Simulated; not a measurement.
**TiTe: the effect of Hubbard term**

The system is TiTe.

```
Ti Te
1.0
     0.00000    3.05007    3.05007
     3.05007    0.00000    3.05007
     3.05007    3.05007    0.00000
Ti Te
1 1
Direct
  0.50000 0.50000 0.50000
  0.00000 0.00000 0.00000
```

The cell comes from a database or a generator and needn't be the stable form of this composition.

Alike in all runs:

```yaml
Program: an electronic-structure code
Task: single point
Functional: PBE
Potentials_or_basis: built-in PAW
Cutoff: "420 eV (not typed: the program's choice for these potentials)"
k_mesh: 8 × 8 × 8
Occupations: fermi-dirac, width 0.05 eV
Spin: no spin polarisation
Hubbard_projectors: ortho-atomic (the default)
Double_counting: fll (the default)
```

Problem. One run gave: pressure -4.1 GPa. Which Hubbard term did it use?
A. Ti d U = 2 eV
B. Ti d U = 8 eV
C. none
D. Ti d U = 3 eV
E. Ti d U = 4 eV

Solution. B.

| Hubbard term | pressure (GPa) |
| --- | --- |
| none | -10.7 |
| Ti d U = 2 eV | -9.3 |
| Ti d U = 3 eV | -8.4 |
| Ti d U = 4 eV | -7.6 |
| Ti d U = 5 eV | -6.7 |
| Ti d U = 6 eV | -5.9 |
| Ti d U = 8 eV | -4.1 |

Caveats: U without spin polarisation on a metal has little footing (some runs); the U is typed as a test and isn't derived for this compound (some runs).

Wall times with 2 atoms in the input: PBE single point, 1.1 s; PBE+U single point (6 runs), 1.8 to 2.1 s each. They ran on 2 threads of Arm Neoverse V2. The times give a sense of scale, and aren't a controlled comparison. The hosts were shared with other jobs. The program was a development build.
